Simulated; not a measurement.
Computed with an electronic-structure code, DFT PBE, scalar-relativistic, plane waves, PAW. Cutoff 420 eV, Γ-centred meshes of about 0.25 Å⁻¹ or finer for metals and 0.3 Å⁻¹ for insulators (2π included), Gaussian smearing. No spin polarisation.

These are static total energies at zero pressure.

Two forms of Sc2SiF2 were relaxed alike.

1.

```yaml
crystal:
  lattice:
    - [-1.64806, 1.80474, 6.04539]
    - [1.64806, -1.80474, 6.04539]
    - [1.64806, 1.80474, -6.04539]
  atoms:
    - { symbol: Sc, position: [0.86961, 0.36961, 0.50000] }
    - { symbol: Sc, position: [0.13039, 0.63039, 0.50000] }
    - { symbol: Si, position: [0.50000, 0.00000, 0.50000] }
    - { symbol: F, position: [0.25294, 0.25294, 0.00000] }
    - { symbol: F, position: [0.74706, 0.74706, 0.00000] }
```

2.

```yaml
crystal:
  lattice:
    - [3.75003, 0.00000, 0.00000]
    - [-1.87501, 3.24762, 0.00000]
    - [0.00000, 0.00000, 6.37787]
  atoms:
    - { symbol: Sc, position: [0.66667, 0.33333, 0.75141] }
    - { symbol: Sc, position: [0.33333, 0.66667, 0.24859] }
    - { symbol: Si, position: [0.00000, 0.00000, 0.00000] }
    - { symbol: F, position: [0.66667, 0.33333, 0.39729] }
    - { symbol: F, position: [0.33333, 0.66667, 0.60271] }
```

Problem. Which would you expect to be lower, and how large is the difference?

Solution. Cell 1 is lower, by 28 meV/atom. Cell 1 has space group Immm (No. 71), 14.4 Å³/atom and no gap on its mesh; cell 2 has space group P-3m1 (No. 164), 15.5 Å³/atom and no gap. The shortest distance is 2.22 Å (Sc–F) in cell 1 and 2.26 Å (Sc–F) in cell 2. The denser one is the lower, and pressure would at first widen the difference. In cell 1, Sc is surrounded by 4 F at 2.22–2.29 Å and 4 Si at 2.91 Å; around Si lie 8 Sc at 2.91 Å and 2 Si at 3.30 Å; F has 4 Sc at 2.22–2.29 Å and 4 F at 2.45 Å. In cell 2, around Sc lie 4 F at 2.26–2.36 Å and 3 Si at 2.68 Å; around Si lie 6 Sc at 2.68 Å; around F lie 4 Sc at 2.26–2.36 Å and 3 F at 2.53 Å. Both come from trial cells of a structure search.

The k mesh leaves some 4 meV/atom of noise in the energy of each metallic cell. The zero gap of P-3m1 may come from the functional, which often closes small gaps, or the cell may be a true semimetal. Trial moments fell under 0.15 μB along the way in Immm and P-3m1; another start might hold them. With atoms moved at random, cell 1 came back. Cell 2 had no clear such test and can be a saddle point.

Wall-clock times, where recorded: PBE single point (4 runs, 5 atoms), 12 to 39 s each on one thread; PBE cell relaxation (2 runs, 5 atoms), 82 s to 3.6 min each on one thread; PBE phonon run, 5.2 min on 3 threads. They ran on Arm Neoverse V2. Launch command of the longest: `dft run input.yaml --threads 3 --pin off --max-ram 7680MiB --backend cpu --events-out ev --progress --plain --runs-dir out`. This isn't a like-for-like benchmark. The hosts were shared with other jobs. The program was a development build.
